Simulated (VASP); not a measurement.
A run of VASP 6.6.1:

The input INCAR:

```
SYSTEM = F
PREC = Accurate
ENCUT = 520
EDIFF = 1E-6
ISMEAR = -1
SIGMA = 0.05
LREAL = .FALSE.
LASPH = .TRUE.
NELM = 100
ALGO = Normal
ISIF = 2
LWAVE = .FALSE.
LCHARG = .FALSE.
GGA = PE
NBANDS = 10
```

File KPOINTS:

```
regular mesh
0
G
  16 16 16
  0 0 0
```

The input POSCAR:

```
F
1.0
    0.0000000000      1.7172876897      1.7172876897
    1.7172876897      0.0000000000      1.7172876897
    1.7172876897      1.7172876897      0.0000000000
F
1
Direct
    0.0000000000      0.0000000000      0.0000000000
```

Potentials or basis: VASP PAW PBE potentials, release 64 (F).

Command:

```sh
$ cat potpaw_PBE.64/F/POTCAR > POTCAR
$ mpirun -np 1 vasp_std > vasp.out
```

Hardware: 1 thread of AMD EPYC 9R45 96-Core Processor (Zen 5), with other jobs on the host.

Problem. How long does it take, and how much memory?

Solution. It took 5.5 s on 1 thread of AMD EPYC 9R45 96-Core Processor (Zen 5), on a shared host, peak memory 0.09 GiB. Counts: scf iterations 10, k points 145.
